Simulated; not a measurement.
# Two states of MnO

```yaml
crystal:
  lattice:
    - [4.40720, 2.20360, 2.20360]
    - [2.20360, 4.40720, 2.20360]
    - [2.20360, 2.20360, 4.40720]
  atoms:
    - { symbol: Mn, position: [0.00000, 0.00000, 0.00000] }
    - { symbol: Mn, position: [0.50000, 0.50000, 0.50000] }
    - { symbol: O, position: [0.25000, 0.25000, 0.25000] }
    - { symbol: O, position: [0.75000, 0.75000, 0.75000] }
```

Method: r2SCAN, with U_eff = 5.97 eV on Mn d (all-electron-ortho-atomic projectors); PAW, plane waves to 500 eV, 7×7×7 (shifted by 0.5, 0.5, 0.5 steps) mesh, fermi-dirac occupations (width 0.1 eV), atoms fixed.

State A: Mn1 up, Mn2 down (collinear spin). State B: Mn1 up, Mn2 up (collinear spin).

Problem. Compare the two self-consistent states.

Solution. State A is lower by 16.1 meV an atom at zero smearing.

```json
{"state": "A", "free energy (meV/atom)": "0.0", "largest moment in a small sphere (μB)": "4.32", "net moment (μB/cell)": "0.00", "gap on mesh (eV)": "2.94", "pressure (GPa)": "10.5", "largest force (eV/Å)": "0.00"}
{"state": "B", "free energy (meV/atom)": "16.1", "largest moment in a small sphere (μB)": "4.34", "net moment (μB/cell)": "10.00", "gap on mesh (eV)": "1.26", "pressure (GPa)": "12.2", "largest force (eV/Å)": "0.00"}
```

Origin: a known structure type with other elements, at an estimated volume, so it need not be a known compound. Caveats: atoms or cell far from equilibrium; an odd or shifted mesh can miss the band edges, so this level's true gap may be smaller.

Time and hardware: of two timed runs behind this (inputs of 4 atoms), the shorter took 80 s of wall time and the longer 98 s, on one thread (processor not recorded). The program was a development build.
